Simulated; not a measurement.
Computed with DFT PBE, scalar-relativistic, plane waves, PAW. All cells share a 420 eV cutoff and Γ-centred k meshes spaced at most about 0.3 Å⁻¹ (about 0.25 or finer for metals, 2π included). No spin polarisation in the final relaxations.

Temperature and zero-point effects are left out. All come from trial cells, and lower structures may exist.

**Question.** Which of these relaxed structures of Te₄O is the lowest in energy?
A.

```xyz
5
Lattice="-3.2063 3.2063 3.2063 3.2063 -3.2063 3.2063 3.2063 3.2063 -3.2063" Properties=species:S:1:pos:R:3 pbc="T T T"
Te    1.3762    1.3762    1.3762
Te   -1.8301    1.8301    1.8301
Te    1.8301    1.8301   -1.8301
Te    1.8301   -1.8301    1.8301
O     0.0000    0.0000    0.0000
```

B.

```xyz
5
Lattice="-3.1754 3.1754 3.1754 3.1754 -3.1754 3.1754 3.1754 3.1754 -3.1754" Properties=species:S:1:pos:R:3 pbc="T T T"
Te    1.5877    1.5877   -1.5877
Te   -1.5877    1.5877    1.5877
Te    1.5877   -1.5877    1.5877
Te    1.5877    1.5877    1.5877
O     0.0000    0.0000    0.0000
```

C.

```xyz
5
Lattice="-3.1425 3.1425 3.5955 3.1425 -3.1425 3.5955 3.1425 3.1425 -3.5955" Properties=species:S:1:pos:R:3 pbc="T T T"
Te    0.0000    3.1425    1.7978
Te    3.1425    0.0000    1.7978
Te    0.0000    0.0000    2.0367
Te    0.0000    0.0000    5.1544
O     0.0000    0.0000    0.0000
```

D.

```xyz
5
Lattice="-3.2608 3.2608 3.1506 3.2608 -3.2608 3.1506 3.2608 3.2608 -3.1506" Properties=species:S:1:pos:R:3 pbc="T T T"
Te   -1.5785    1.5785    3.1506
Te    1.5785    1.5785    3.1506
Te    1.5785   -1.5785    3.1506
Te    1.6823    1.6823    0.0000
O     0.0000    0.0000    0.0000
```

**Answer.** C. It has space group I4/mmm (No. 139); the next, D, with space group I4/mmm (No. 139), lies 42 meV/atom higher. Counting Te atoms around O (those within 1.25 times the shortest such distance or 1.15 times the sum of covalent radii), the lowest has O 2 and the next has O 4.

Spin–orbit coupling, which can matter for Te, is left out. Cells relaxed within their symmetry can be saddle points. Some types were kept out of the candidates beforehand, so the set may lack a known form.

Timing: 4 of the runs behind this (PBE cell relaxation; inputs of 5 atoms) took 38 s to 18 min of wall time each, on one thread of Arm Neoverse V1. Launch command: `dft run input.yaml --threads 1 --pin off --max-ram 2560MiB --backend cpu --events-out ev --progress --plain --runs-dir out`. The hosts were shared, and the program was a development build.
